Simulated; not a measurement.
2 distorted cells of BPt, built from stacked honeycomb layers (h-BN type, AA). PBE on all-electron LAPW: scalar relativity, no spin–orbit coupling, point nucleus. k-points 3×3×2 (shift 0.0, 0.0, 0.5 mesh steps), Fermi–Dirac smearing of 0.15 eV. The mesh is coarse, so the numbers hold for this sampling and aren't converged over the zone. In metals such a mesh can move stress, forces and moments by their own size. No spin polarisation. The cell's electron count is odd, so a run with spin could end lower.

(1) Rank the cells by free energy an atom on this mesh, lowest first.
A.
16.62 Å³ an atom
```
CELL_PARAMETERS angstrom
2.96855 0.10064 0.04816
-1.39712 2.56782 -0.07713
0.06556 -0.08338 4.28397
ATOMIC_POSITIONS crystal
Pt 0.37446 0.80758 0.22681
B 0.71961 0.46676 0.22685
```
B.
22.80 Å³ an atom
```
CELL_PARAMETERS angstrom
3.42688 0.02341 0.03304
-1.69317 2.89009 0.07495
0.04498 0.14378 4.59081
ATOMIC_POSITIONS crystal
Pt 0.36291 0.59562 0.37688
B 0.67200 0.20217 0.38238
```

Answers

(1) B (lowest), A (+1.15 eV an atom).
